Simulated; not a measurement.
**LuPO4 (scheelite): other levels of theory at one geometry**

An exercise on one series of results from a longer session: the logs are not shown, and one member is left open.

Program: an electronic-structure code. Level of theory: DFT at several levels, plane waves, PAW. These are calculated values, not measurements.

1 further run of the same task is left out (it didn't finish).

### The structure to begin with

It takes space group I4_1/a (No. 88, tetragonal). The conventional cell has a = 4.804 Å, b = 4.804 Å, c = 11.161 Å, α = 90.00°, β = 90.00°, γ = 90.00°. P (site symmetry -4) is surrounded by 4 O at 1.56 Å. Lu (site symmetry -4) has 8 O at 2.31 to 2.40 Å as nearest neighbours. Around O (site symmetry 1) lie 1 P at 1.56 Å.

Coordinates:

```
CELL_PARAMETERS angstrom
-2.40187 2.40187 5.58031
2.40187 -2.40187 5.58031
2.40187 2.40187 -5.58031
ATOMIC_POSITIONS crystal
P 0.25000 0.75000 0.50000
P 0.50000 0.50000 0.00000
Lu 0.75000 0.25000 0.50000
Lu 0.00000 0.00000 0.00000
O 0.08009 0.95395 0.38612
O 0.56783 0.69396 0.61388
O 0.70395 0.81783 0.37387
O 0.44396 0.33009 0.62613
O 0.66991 0.29605 0.11388
O 0.18217 0.55604 0.88612
O 0.04605 0.43217 0.12613
O 0.30604 0.91991 0.87387
```

An earlier run at PBE left this cell at 10.731 Å³/atom and 0.00 GPa (8×8×8 mesh), mesh gap 5.81 eV.

Levels to run: PBE+SOC; r²SCAN; PBEsol; LDA. Hardware: 4 threads of Intel Xeon Platinum 8259CL at 2.50GHz (Skylake/Cascade Lake), shared host.

Set-up of the first run:

Input file input.yaml:

```yaml
crystal:
  lattice:
    - [-2.4018658054, 2.4018658054, 5.5803127363]
    - [2.4018658054, -2.4018658054, 5.5803127363]
    - [2.4018658054, 2.4018658054, -5.5803127363]
  atoms:
    - { symbol: P, position: [0.25, 0.75, 0.5] }
    - { symbol: P, position: [0.5, 0.5, 0.0] }
    - { symbol: Lu, position: [0.75, 0.25, 0.5] }
    - { symbol: Lu, position: [0.0, 0.0, 0.0] }
    - { symbol: O, position: [0.0800850514, 0.9539533881, 0.3861244281] }
    - { symbol: O, position: [0.56782896, 0.6939606233, 0.6138755719] }
    - { symbol: O, position: [0.7039533881, 0.81782896, 0.3738683367] }
    - { symbol: O, position: [0.4439606233, 0.3300850514, 0.6261316633] }
    - { symbol: O, position: [0.6699149486, 0.2960466119, 0.1138755719] }
    - { symbol: O, position: [0.18217104, 0.5560393767, 0.8861244281] }
    - { symbol: O, position: [0.0460466119, 0.43217104, 0.1261316633] }
    - { symbol: O, position: [0.3060393767, 0.9199149486, 0.8738683367] }
basis:
  ecutwfc: 420
  ecutrho_ratio: 4
kpoints:
  mp_grid: { grid: [8, 8, 8] }
hamiltonian:
  xc: pbe
scf:
  occupations: { method: gaussian, width: 0.05 }
output:
  forces: true
  stress: true
  eigenvalues: true
  populations: true
  hubbard: { sites: [{ species: Lu, l: f }] }
  dos: { projected: true, de: 0.02 }
  write_density: true
  write_potential: true
  elf: true
  volumetric_format: npy
magnetization:
  noncollinear: true
  spin_orbit: true
```

The run is started by

```console
> dft run input.yaml --threads 4 --pin off --max-ram 8192MiB --backend cpu --events-out ev --progress --plain --runs-dir out
```

Steps of the session up to this table: PBE+SOC; r²SCAN; PBEsol; LDA.

One of the session's tables, all rows but one given; the rest of the session is left out.

| level | gap on the mesh (eV) | pressure (GPa) |
| --- | --- | --- |
| PBE | 5.81 | 0.0 |
| LDA | 5.62 | -12.4 |
| PBEsol | ? | ? |
| PBE+SOC | 5.80 | -0.1 |
| r²SCAN | 6.43 | -6.7 |

Q: Estimate the row for PBEsol from the others.

As computed: gap on the mesh (eV): 5.70; pressure (GPa): -6.2. In the column «gap on the mesh (eV)» it lies between LDA (5.62) and PBE+SOC (5.80).

The pressure runs from -12.4 GPa (LDA) to 0.0 GPa (PBE); a negative pressure means that level wants a smaller cell, a positive one a larger cell. The gap is widest with r²SCAN (6.43 eV) and narrowest with LDA (5.62 eV). Total energies of different levels have different zeros and can't be compared.

Wall-clock times with 12 atoms in the input: LDA single point, 16 s; PBEsol single point, 16 s; r2SCAN single point, 30 s; PBE single point, 67 s; PBE single point with spin-orbit coupling, 2.5 min. They ran on 4 threads of Intel Xeon Platinum 8259CL (Skylake/Cascade Lake). This isn't a like-for-like benchmark. The machines were shared with other jobs. The program was a development build.
